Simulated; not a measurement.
All numbers below come from DFT PBE, scalar-relativistic, plane waves, PAW. All cells share a 420 eV cutoff and Γ-centred k meshes spaced at most about 0.3 Å⁻¹ (about 0.25 or finer for metals, 2π included). No spin polarisation.

These are static total energies at zero pressure.

Task: Order these relaxed structures of SnPdS4 by energy, lowest first, with the energy over the lowest of them.
A.

```
CELL_PARAMETERS angstrom
7.01490 0.00000 0.00000
-3.50745 6.07508 0.00000
0.00000 0.00000 4.92612
ATOMIC_POSITIONS crystal
Sn 0.00000 0.00000 0.00000
Pd 0.00000 0.00000 0.50000
S 0.20202 0.79798 0.00000
S 0.20202 0.40403 0.00000
S 0.59597 0.79798 0.00000
S 0.33333 0.66667 0.50000
```

B.

```
CELL_PARAMETERS angstrom
4.35788 0.00000 0.00000
-2.17894 3.77403 0.00000
0.00000 0.00000 6.81358
ATOMIC_POSITIONS crystal
Sn 0.00000 0.00000 0.00000
Pd 0.00000 0.00000 0.50000
S 0.33333 0.66667 0.72390
S 0.33333 0.66667 0.27610
S 0.66667 0.33333 0.72390
S 0.66667 0.33333 0.27610
```

Result: B (0 meV/atom), A (398 meV/atom). Forms: B P6/mmm; A P-6m2. Counting S atoms around Pd and Sn (those within 1.25 times the shortest such distance or 1.15 times the sum of covalent radii; a plus sign parts nearer from farther groups; the shortest distance is added where it is long for a bond): B has Sn 12 from 3.1 Å, Pd 12 from 2.9 Å; A has Sn 3, Pd 6+3 from 3.5 Å. Both come from invented guesses. The lowest form computed isn't among them: it has Sn and Pd ordered on rutile sites, space group Cmmm (No. 65), 21.5 Å³/atom and lies 0.54 eV/atom below the best shown. Even the lowest of the cells shown lies +0.52 eV/atom against the elements.

Cells relaxed within their symmetry can be saddle points. Some structure types and database cells were kept out of the candidates from the start, so a known form may be missing.
